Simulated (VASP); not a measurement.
# NH: hyperfine tensors, by functional

NH, molecule in box, 2 atoms in the cell.

| Functional | Contact coupling of H (MHz) | Contact coupling of N (MHz) | Time (s) |
|---|---|---|---|
| PBE | -53.3 | 8.8 | 49 |
| HSE06 | -60.3 | 15.2 | 172 |
| PBE0 | -60.0 | 15.3 | 112 |

## Input of the first row

INCAR:
```
GGA      = PE             # functional
PREC     = Accurate       # precision mode
ENCUT    = 600            # plane-wave cutoff, eV
EDIFF    = 1E-7           # SCF threshold, eV
LREAL    = F              # projectors in reciprocal space
LASPH    = T              # aspherical terms in the spheres
ALGO     = Normal         # electronic algorithm
NELM     = 120            # most SCF steps
LWAVE    = F              # write WAVECAR
LCHARG   = F              # write CHGCAR
ISMEAR   = 0              # smearing method
SIGMA    = 0.01           # smearing width, eV
ISPIN    = 2              # spin polarisation
MAGMOM   = 1 1            # initial moments
LORBIT   = 11             # projections on sites
NUPDOWN  = 2              # fixed moment
LHYPERFINE= T            
NGYROMAG = 3.0777 42.5775
```

KPOINTS:
```
k-points
0
Gamma
  1 1 1
```

POSCAR:
```
HN
1.0
   10.0000000000      0.0000000000      0.0000000000
    0.0000000000      8.0000000000      0.0000000000
    0.0000000000      0.0000000000      8.0000000000
N H
1 1
Direct
    0.5539665019      0.4936638281      0.5010295278
    0.4489794981      0.4988151719      0.4994764722
```

Commands:
```
cat potpaw_PBE.64/N/POTCAR potpaw_PBE.64/H/POTCAR > POTCAR
mpirun -np 4 vasp_gam > vasp.out
```

VASP 6.6.1 took 49 s on 4 cores (Intel Xeon Platinum 8259CL @ 2.50GHz (Skylake/Cascade Lake)), a shared host.
